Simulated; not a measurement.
**Relaxing an invented ZrVTe₃ structure**

Level of theory: DFT PBE, scalar-relativistic, plane waves, PAW. Cutoff 420 eV, Gaussian smearing, Γ-centred meshes. Cell and atoms relax first on a coarse mesh, the cell is then made exact in the group found at 0.06 to 0.08 Å, and last on a converged mesh; the steps can't lower the symmetry of their start. Collinear spin, starting moments V 2.0 (×2) μB.

The guess for ZrVTe₃ was proposed by analogy with related compounds (P2_1/m, No. 11). Its size is a guess.

```
Zr V Te
1.0
     7.18000    0.00000    0.00000
     0.00000    3.65000    0.00000
    -3.30873    0.00000    9.77521
Zr V Te
2 2 6
Direct
  0.00000 0.75000 0.84800
  0.00000 0.25000 0.15200
  0.10300 0.25000 0.47200
  0.89700 0.75000 0.52800
  0.74300 0.25000 0.29900
  0.25700 0.75000 0.70100
  0.74300 0.75000 0.99400
  0.25700 0.25000 0.00600
  0.74300 0.25000 0.68900
  0.25700 0.75000 0.31100
```

Formation energies are uncorrected and refer to the elements' standard structures at the same level.

Question: Which structure results?

Answer: The symmetry stays P2_1/m (No. 11). The volume per atom grows by 13.1 %, from 25.6 to 29.0 Å³. The shortest distance goes from 2.53 Å (V–V) to 2.64 Å (V–Te). Conventional cell: a = 7.752 Å, b = 3.750 Å, c = 10.627 Å, β = 110.3°. Zr is surrounded by 6 Te at 2.87–3.01 Å, 1 V at 3.29 Å and 4 Zr at 3.70–3.75 Å; V is surrounded by 5 Te at 2.64–2.80 Å, 2 V at 2.75 Å and 1 Zr at 3.29 Å; Te on its first site has 3 V at 2.64–2.71 Å and 1 Zr at 3.01 Å; Te on its second site has 3 Zr at 2.87–2.89 Å; Te on its third site has 2 V at 2.80 Å and 2 Zr at 2.94 Å.

```cif
data_structure
_symmetry_space_group_name_H-M 'P2_1/m'
_symmetry_Int_Tables_number 11
_cell_length_a 7.7519
_cell_length_b 3.7504
_cell_length_c 10.6268
_cell_angle_alpha 90.000
_cell_angle_beta 110.309
_cell_angle_gamma 90.000
_cell_volume 289.74
loop_
_atom_site_label
_atom_site_type_symbol
_atom_site_symmetry_multiplicity
_atom_site_Wyckoff_symbol
_atom_site_fract_x
_atom_site_fract_y
_atom_site_fract_z
_atom_site_occupancy
Zr1 Zr 2 e 0.99482 0.75000 0.84844 1
V1 V 2 e 0.11790 0.25000 0.48011 1
Te1 Te 2 e 0.76814 0.25000 0.32355 1
Te2 Te 2 e 0.73822 0.75000 0.99163 1
Te3 Te 2 e 0.74593 0.25000 0.65683 1
```

Question: Give its energy and gap.

Answer: The formation energy is −0.58 eV/atom, the gap on the 4×8×4 mesh of the 10-atom cell is 0 eV (a metal) and the net moment per atom is 0.04 μB. The moment by site is V 0.1 (×2) μB.

Whether it is stable depends on the other phases of the system, which aren't compared here.

The last run used collinear spin and Gaussian smearing of 0.10 eV. Weakly bound directions are ill-defined at this level, which has no dispersion term. These runs have no spin–orbit coupling, which can matter for Te. The reference form of Te is held partly by dispersion forces, which this level lacks. Another magnetic order may lie lower. A structure relaxed within its symmetry needn't be a true minimum. Site moments count only spheres around the atoms; the net moment includes the space between them.

Of two of the runs behind this (PBE cell relaxation; inputs of 10 atoms), the shorter needed 6.4 min of wall time and the longer 29 min, on one thread of Arm Neoverse V1. Launch command: `dft run input.yaml --threads 1 --pin off --max-ram 2560MiB --backend cpu --events-out ev --progress --plain --runs-dir out`. The hosts were shared, so the times are rough. The program was a development build.
